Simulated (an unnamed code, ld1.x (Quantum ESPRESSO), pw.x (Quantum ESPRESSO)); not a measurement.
**From atom to crystal: PAW potential for W**

```json
{"Element": "W (Z = 74)", "Generator": "ld1.x (Quantum ESPRESSO) 7.5", "Type": "PAW", "Functional": "PBE", "Relativity": "scalar-relativistic", "Frozen core": "[Kr] 4d10 4f14", "Valence charge": "14", "Reference configuration": "5s2 5p6 5d4 6s1 6p0 (charge +1)", "Partial waves": "5s (bound): rcut 1.35, rcutus 1.45 bohr; 6s (bound): rcut 1.35, rcutus 1.45 bohr; 5p (bound): rcut 1.75, rcutus 2.05 bohr; 6p (bound, empty): rcut 1.75, rcutus 2.05 bohr; 5d (bound): rcut 2.15, rcutus 2.25 bohr; 5d channel at -0.55 Ry: rcut 2.15, rcutus 2.25 bohr", "Local potential": "all-electron potential smoothed inside 1.90 bohr (lloc = -2)", "Core correction": "Bessel-smoothed model core inside 1.40 bohr", "Augmentation charge": "GAUSS, radius 1.05 bohr"}
```

Crystal test: sc W in pw.x 7.5, no spin, 12³ k-points, Fermi–Dirac smearing 0.01 Ry, cutoffs 55/440 Ry. The lattice is a test structure that the element need not adopt, and mesh and smearing are coarse.

pw.x input:

```
&control
  calculation='scf', prefix='x', pseudo_dir='./', outdir='./tmp', tstress=.true., disk_io='none'
/
&system
  ibrav=0, nat=1, ntyp=1, ecutwfc=55, ecutrho=440, nbnd=15,
  occupations='smearing', smearing='fd', degauss=0.01
/
&electrons
  conv_thr=1e-09, mixing_beta=0.4, electron_maxstep=70
/
ATOMIC_SPECIES
W 1.0 W.UPF
CELL_PARAMETERS angstrom
  2.64664343 0.00000000 0.00000000
  0.00000000 2.64664343 0.00000000
  0.00000000 0.00000000 2.64664343
ATOMIC_POSITIONS crystal
W 0.0000 0.0000 0.0000
K_POINTS automatic
12 12 12 0 0 0
```

```bash
pw.x < W.scf.in > W.scf.out
```

Q: How does the run end?

A: Failed: no self-consistency to 1e-9 Ry within 70 iterations.  The log shows:

```
     charge density cutoff     =     440.0000  Ry
     scf convergence threshold =      1.0E-09
     Exchange-correlation= SLA  PW   PBX  PBC
     number of k points=    84  Fermi-Dirac smearing, width (Ry)=  0.0100
     iteration #  1     ecut=    55.00 Ry     beta= 0.40
     total energy              =    -760.17428094 Ry
     estimated scf accuracy    <       1.84000552 Ry
     iteration #  2     ecut=    55.00 Ry     beta= 0.40
     negative rho (up, down):  8.812E-02 0.000E+00
     total energy              =    -760.20845111 Ry
     estimated scf accuracy    <       0.34397907 Ry
     iteration #  3     ecut=    55.00 Ry     beta= 0.40
     negative rho (up, down):  1.211E-01 0.000E+00
     total energy              =    -760.86793828 Ry
     estimated scf accuracy    <       0.43271419 Ry
     iteration #  4     ecut=    55.00 Ry     beta= 0.40
     negative rho (up, down):  5.391E-01 0.000E+00
     total energy              =    -759.54612551 Ry
     estimated scf accuracy    <       4.10185102 Ry
     [... 62 iterations left out ...]
     iteration # 67     ecut=    55.00 Ry     beta= 0.40
     negative rho (up, down):  1.317E+00 0.000E+00
     total energy              =    -760.14782196 Ry
     estimated scf accuracy    <       0.02549246 Ry
     iteration # 68     ecut=    55.00 Ry     beta= 0.40
     negative rho (up, down):  1.315E+00 0.000E+00
     total energy              =    -760.14885076 Ry
     estimated scf accuracy    <       0.02503097 Ry
     iteration # 69     ecut=    55.00 Ry     beta= 0.40
     negative rho (up, down):  1.315E+00 0.000E+00
     total energy              =    -760.14888030 Ry
     estimated scf accuracy    <       0.02453522 Ry
     iteration # 70     ecut=    55.00 Ry     beta= 0.40
     negative rho (up, down):  1.336E+00 0.000E+00
     total energy              =    -760.13659145 Ry
     estimated scf accuracy    <       0.02468205 Ry
     convergence NOT achieved after  70 iterations: stopping
     Message from routine punch:
     Nothing written, as per user request (disk_io='none')
```
